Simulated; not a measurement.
# GaN (element-swapped structure): how the settings move a single-point run

How sensitive is a single-point run of GaN (element-swapped structure) to its settings? A reference run comes first, then four runs with altered input.

Computed with an electronic-structure code (reference: DFT PBE, plane waves, PAW, scalar-relativistic, no spin polarisation, unless a step's input says otherwise).

## (1) Starting point

It takes space group Pm-3m (No. 221, cubic). The conventional cell has a = 2.779 Å, b = 2.779 Å, c = 2.779 Å, α = 90.00°, β = 90.00°, γ = 90.00°. Around N (site symmetry m-3m) lie 8 Ga at 2.41 Å. Around Ga (site symmetry m-3m) lie 8 N at 2.41 Å.

Coordinates:

```cif
data_structure
_symmetry_space_group_name_H-M 'P 1'
_symmetry_Int_Tables_number 1
_cell_length_a 2.7785
_cell_length_b 2.7785
_cell_length_c 2.7785
_cell_angle_alpha 90.000
_cell_angle_beta 90.000
_cell_angle_gamma 90.000
_cell_volume 21.45
loop_
_atom_site_label
_atom_site_type_symbol
_atom_site_fract_x
_atom_site_fract_y
_atom_site_fract_z
_atom_site_occupancy
N1 N 0.50000 0.50000 0.50000 1
Ga1 Ga 0.00000 0.00000 0.00000 1
```

## (2) The reference run

Input file input.yaml:

```yaml
crystal:
  lattice:
    - [2.778521, 0.0, 0.0]
    - [0.0, 2.778521, 0.0]
    - [0.0, 0.0, 2.778521]
  atoms:
    - { symbol: "N", position: [0.5, 0.5, 0.5] }
    - { symbol: Ga, position: [0.0, 0.0, 0.0] }
  symmetry: { tolerance: 0.0003 }
kpoints:
  mp_grid: { grid: [6, 6, 6], shift: [0, 0, 0] }
magnetization:
  spin_polarized: false
scf:
  occupations: { method: fermi_dirac }
hamiltonian:
  pseudopotentials: { kind: paw }
  xc: pbe
basis:
  ecutwfc: 420
output:
  forces: true
  stress: true
  eigenvalues: true
```

The run is started by

```
> dft run input.yaml --threads 1 --pin off --max-ram 2560MiB --backend cpu --events-out ev --progress --plain --runs-dir out
```

The log of the run:

```text
Warning: RAYON_NUM_THREADS=1 ignored (pool sized by the plan → 1); use --threads N
Engine: dft, x86_64-unknown-linux-gnu
Pseudopotentials: kind: paw
Pseudopotential: N, paw, valence charge 5, recommended cutoff 420 eV (normal), N.paw
Pseudopotential: Ga, paw, valence charge 13, recommended cutoff 420 eV (normal), Ga.paw
Functional definition: PBE
  parameter kappa = 0.804
  parameter beta = 0.06672455060314922
  exchange = pbe_x(kappa = kappa, mu = beta*pi^2/3)
  correlation = pbe_c(beta = beta)
Crystal: 2 atoms, lattice volume = 21.451 Å³
Basis set: ecut = 420 eV, 437 PW (Γ), exchange–correlation on 40×40×40 points (8 copies of the dense FFT grid, shifted against one another)
Bands: 13, of which v1, the nominal top of the filled ones, is band 9 counted from 1 (8 counted from 0)
Symmetry: 48 space group operations
Space group: Pm-3m (ITA 221), of the structure as read, at distance tolerance 8.3e-4 Å
k-points: 20 of 216
Non-local potential: N, projectors of the file, l = 0: 2, l = 1: 2, l = 2: 1
Non-local potential: Ga, projectors of the file, l = 0: 2, l = 1: 2, l = 2: 3, l = 3: 1
PAW form: soft (Blöchl's): semilocal exchange-correlation on the pseudo side does not see the compensation charge
PAW one-centre angular grid: N, 110 points (default); XC on 64 Gauss nodes
PAW one-centre angular grid: Ga, 590 points (default); XC on 64 Gauss nodes
Initial density: superposition of atomic densities (neutral atoms: chi_scale 0, normalization atom), corrected by the library's trained network
Initial wavefunctions: pseudopotential atomic-orbital guess
Functional: x = pbe(κ = 0.804, μ = 0.2195149727645171), c = pbe(β = 0.06672455060314922)
SCF iter   1: F=—  HF=-4164.663538 eV  |F-HF|=—  |Δ(HF+E_count)|=         —  Δρ=1.10e-2  dr2=3.00e-2  ethr=1.77e-3  ⟨swp⟩=4.8  Hψ=1312  notcnv=0
preconditioner: auto → none  [metal: Δε(μ)=0.105 eV  Ē_g=17.583 eV  σ=0.100 eV  W_gap=0.26  n_scr=6 (ndim 8)  ℏωp=34.0 eV  f_vac=0.000  D(μ)=1.43/eV (n_scr^D=18)  sad-step TF]
SCF iter   2: F=—  HF=-4164.661174 eV  |F-HF|=—  |Δ(HF+E_count)|=   2.36e-3  Δρ=8.19e-3  dr2=1.68e-2  ethr=1.66e-4  ⟨swp⟩=1.0  Hψ=420  notcnv=0
SCF iter   3: F=—  HF=-4164.658609 eV  |F-HF|=—  |Δ(HF+E_count)|=   2.56e-3  Δρ=1.88e-3  dr2=1.03e-3  ethr=9.32e-5  ⟨swp⟩=1.1  Hψ=268  notcnv=0
SCF iter   4: F=—  HF=-4164.658170 eV  |F-HF|=—  |Δ(HF+E_count)|=   4.39e-4  Δρ=4.77e-4  dr2=1.14e-5  ethr=5.70e-6  ⟨swp⟩=2.0  Hψ=394  notcnv=0
SCF iter   5: F=—  HF=-4164.658217 eV  |F-HF|=—  |Δ(HF+E_count)|=   4.69e-5  Δρ=8.72e-5  dr2=1.28e-6  ethr=6.36e-8  ⟨swp⟩=2.0  Hψ=429  notcnv=0
SCF iter   6: F=-4164.658218 eV  HF=-4164.658218 eV  |F-HF|=1.61e-8  |Δ(HF+E_count)|=   6.22e-7  Δρ=7.34e-6  dr2=6.99e-9  ethr=5.56e-10  ⟨swp⟩=2.5  Hψ=1029  notcnv=0
SCF 1 converged in 6 iterations: F = -4164.658218 eV  dr2 = 6.99e-9
SCF converged after 6 iterations
Free energy (F): -4164.658218 eV
Harris-Foulkes:  -4164.658218 eV  (|F-HF|=1.61e-8)
Internal energy: -4164.611493 eV  (E = F + TS)
E sigma→0 (E₀):  -4164.634855 eV
Entropy (-TS):   -0.046725 eV (-23.363 meV/atom)
Fermi energy:    11.801350 eV
--- Per-component energies (eV) ---
  E_band       = 13.352151
  E_kinetic    = 240.562903
  E_local      = -1740.505086  (includes V_loc(G=0)·N_el)
  E_nonlocal   = 474.661586
  E_hartree    = 803.370509
  E_xc         = -127.066270
  E_vxc        = -131.759149  (∫ρ·V_xc dr)
  E_paw        = -2119.181107  (= ΣΔE_a)
  E_vpaw       = -436.347592  (= ΣTr[D̂ρ^β])
  E_aug_tail   = -0.000002  (compensation charges beyond the density's cutoff)
  E_ewald      = -1696.454026
  E_smearing   = -0.046725  (= −TS)
  E_closure    = 0.000000  (closes the sum)
  Σ components = -4164.658218   (vs F -4164.658218, Δ=0.00e0)
--- Forces (eV/Å), atoms counted from 1 ---
  atom   1  N      0.00000000     0.00000000     0.00000000
  atom   2  Ga    -0.00000000    -0.00000000    -0.00000000
  max |Σ_I F_I| component: 1.50e-30 eV/Å
--- Stress (GPa, compression-positive) ---
       -5.014069       0.000000       0.000000
        0.000000      -5.014069       0.000000
        0.000000       0.000000      -5.014069
  P = ⅓ Tr σ = -5.0141 GPa (-50.141 kbar)
--- Band table (eV; the first three rows and the last of 20) ---
  k-point 0: bands = ["-4.8520", "-3.4336", "-3.4336", "-2.9825", "-2.9825", "-2.9825", "9.6284", "10.5434", "10.5434", "10.5434", "21.5691", "21.5691", "24.8390"]
  k-point 1: bands = ["-4.4578", "-3.4240", "-3.3602", "-3.0218", "-3.0218", "-2.9793", "7.1954", "10.8257", "10.8257", "12.0838", "20.5401", "22.0355", "24.2575"]
  k-point 2: bands = ["-3.4805", "-3.4048", "-3.1645", "-3.0990", "-3.0990", "-2.9728", "4.2729", "11.4577", "11.4577", "13.6340", "18.2025", "22.9352", "22.9352"]
  k-point 19: bands = ["-3.3695", "-3.3695", "-3.3695", "-2.8605", "-2.8605", "-0.0052", "8.9119", "8.9119", "8.9119", "13.3483", "13.3483", "13.3483", "14.3837"]
```

Run time: 0.81 s. Hardware: 1 thread of Intel Xeon Platinum 8259CL at 2.50GHz (Skylake/Cascade Lake), shared host; peak memory 0.4 GiB.

## (3) Variant: mixing.algorithm broyden, mixing.beta 0.05, mixing.ndim 16

input.yaml: that of step 2 with these lines changed.

```diff
@@ -15,2 +15,3 @@
   occupations: { method: fermi_dirac }
+  mixing: { algorithm: broyden, beta: 0.05, ndim: 16 }
 hamiltonian:
@@ -24 +25,5 @@
   eigenvalues: true
+  write_density: true
+  write_potential: true
+  elf: true
+  volumetric_format: npy
```

The run is started by

```
> dft run input.yaml --threads 1 --pin off --max-ram 2560MiB --backend cpu --events-out ev --progress --plain --runs-dir out
```

The log of the run:

```text
Warning: RAYON_NUM_THREADS=1 ignored (pool sized by the plan → 1); use --threads N
[... 9 set-up lines as earlier in the session ...]
Crystal: 2 atoms, lattice volume = 21.451 Å³
Basis set: ecut = 420 eV, 437 PW (Γ), exchange–correlation on 40×40×40 points (8 copies of the dense FFT grid, shifted against one another)
Bands: 13, of which v1, the nominal top of the filled ones, is band 9 counted from 1 (8 counted from 0)
[... 2 set-up lines as earlier in the session ...]
k-points: 20 of 216
[... 8 set-up lines as earlier in the session ...]
SCF iter   1: F=—  HF=-4164.663569 eV  |F-HF|=—  |Δ(HF+E_count)|=         —  Δρ=1.10e-2  dr2=3.00e-2  ethr=1.77e-3  ⟨swp⟩=4.8  Hψ=1312  notcnv=0
preconditioner: auto → none  [metal: Δε(μ)=0.105 eV  Ē_g=17.583 eV  σ=0.100 eV  W_gap=0.26  n_scr=6 (ndim 16)  ℏωp=34.0 eV  f_vac=0.000  D(μ)=1.43/eV (n_scr^D=18)  sad-step TF]
SCF iter   2: F=—  HF=-4164.662457 eV  |F-HF|=—  |Δ(HF+E_count)|=   1.11e-3  Δρ=9.93e-3  dr2=2.41e-2  ethr=1.66e-4  ⟨swp⟩=1.0  Hψ=420  notcnv=0  κ⁻¹=1.0e0(r=1)
SCF iter   3: F=—  HF=-4164.658458 eV  |F-HF|=—  |Δ(HF+E_count)|=   4.00e-3  Δρ=3.22e-3  dr2=9.50e-4  ethr=1.34e-4  ⟨swp⟩=1.4  Hψ=275  notcnv=0  κ⁻¹=2.6e-5(r=2)
SCF iter   4: F=—  HF=-4164.658355 eV  |F-HF|=—  |Δ(HF+E_count)|=   1.03e-4  Δρ=2.47e-3  dr2=8.70e-4  ethr=5.28e-6  ⟨swp⟩=2.1  Hψ=349  notcnv=0  κ⁻¹=6.8e-6(r=3)
SCF iter   5: F=—  HF=-4164.658264 eV  |F-HF|=—  |Δ(HF+E_count)|=   9.03e-5  Δρ=7.54e-4  dr2=6.55e-5  ethr=4.83e-6  ⟨swp⟩=2.2  Hψ=449  notcnv=0  κ⁻¹=3.9e-8(r=4)
SCF iter   6: F=—  HF=-4164.658280 eV  |F-HF|=—  |Δ(HF+E_count)|=   1.61e-5  Δρ=1.01e-3  dr2=1.34e-4  ethr=3.64e-7  ⟨swp⟩=1.0  Hψ=260  notcnv=0  κ⁻¹=3.8e-8(r=5)
SCF iter   7: F=—  HF=-4164.658221 eV  |F-HF|=—  |Δ(HF+E_count)|=   5.97e-5  Δρ=2.63e-4  dr2=1.06e-5  ethr=3.64e-7  ⟨swp⟩=2.0  Hψ=375  notcnv=0  κ⁻¹=2.5e-9(r=6)
SCF iter   8: F=—  HF=-4164.658220 eV  |F-HF|=—  |Δ(HF+E_count)|=   1.13e-6  Δρ=1.72e-4  dr2=7.34e-6  ethr=5.90e-8  ⟨swp⟩=2.6  Hψ=448  notcnv=0  κ⁻¹=3.5e-10(r=7)
SCF iter   9: F=-4164.658218 eV  HF=-4164.658218 eV  |F-HF|=4.93e-9  |Δ(HF+E_count)|=   1.69e-6  Δρ=4.87e-6  dr2=2.11e-9  ethr=5.56e-10  ⟨swp⟩=5.2  Hψ=1497  notcnv=0
SCF 1 converged in 9 iterations: F = -4164.658218 eV  dr2 = 2.11e-9
SCF converged after 9 iterations
Stability not checked: this state was not tested for a lower state beside it, because the mixer in use, unlike msr1, does not test its closes by its own steps (another_mixer; see scf.mixing.algorithm and scf.lower_state_search)
Free energy (F): -4164.658218 eV
Harris-Foulkes:  -4164.658218 eV  (|F-HF|=4.93e-9)
Internal energy: -4164.611493 eV  (E = F + TS)
E sigma→0 (E₀):  -4164.634855 eV
Entropy (-TS):   -0.046725 eV (-23.363 meV/atom)
Fermi energy:    11.801339 eV
--- Per-component energies (eV) ---
  E_band       = 13.356206
  E_kinetic    = 240.563971
  E_local      = -1740.501629  (includes V_loc(G=0)·N_el)
  E_nonlocal   = 474.662738
  E_hartree    = 803.366837
  E_xc         = -127.066445
  E_vxc        = -131.759404  (∫ρ·V_xc dr)
  E_paw        = -2119.182935  (= ΣΔE_a)
  E_vpaw       = -436.345082  (= ΣTr[D̂ρ^β])
  E_aug_tail   = -0.000002  (compensation charges beyond the density's cutoff)
  E_ewald      = -1696.454026
  E_smearing   = -0.046725  (= −TS)
  E_closure    = -0.000000  (closes the sum)
  Σ components = -4164.658218   (vs F -4164.658218, Δ=0.00e0)
--- Forces (eV/Å), atoms counted from 1 ---
  atom   1  N      0.00000000    -0.00000000    -0.00000000
  atom   2  Ga     0.00000000    -0.00000000     0.00000000
  max |Σ_I F_I| component: 6.69e-30 eV/Å
--- Stress (GPa, compression-positive) ---
       -5.014741      -0.000000       0.000000
       -0.000000      -5.014741       0.000000
        0.000000       0.000000      -5.014741
  P = ⅓ Tr σ = -5.0147 GPa (-50.147 kbar)
--- Band table (eV; the first three rows and the last of 20) ---
  k-point 0: bands = ["-4.8520", "-3.4332", "-3.4332", "-2.9821", "-2.9821", "-2.9821", "9.6284", "10.5434", "10.5434", "10.5434", "21.5692", "21.5692", "24.8390"]
  k-point 1: bands = ["-4.4578", "-3.4236", "-3.3598", "-3.0214", "-3.0214", "-2.9789", "7.1954", "10.8257", "10.8257", "12.0838", "20.5401", "22.0355", "24.2575"]
  k-point 2: bands = ["-3.4805", "-3.4044", "-3.1642", "-3.0986", "-3.0986", "-2.9724", "4.2729", "11.4577", "11.4577", "13.6340", "18.2025", "22.9352", "22.9352"]
  k-point 19: bands = ["-3.3691", "-3.3691", "-3.3691", "-2.8601", "-2.8601", "-0.0052", "8.9119", "8.9119", "8.9119", "13.3483", "13.3483", "13.3483", "14.3838"]
```

Wall time 1.2 s (1 thread of Intel Xeon Platinum 8259CL at 2.50GHz (Skylake/Cascade Lake), shared host); peak memory 0.4 GiB.

Same state: the changed mixing leaves the energy within 0.5 meV/atom.

[end of part 1 of 2]
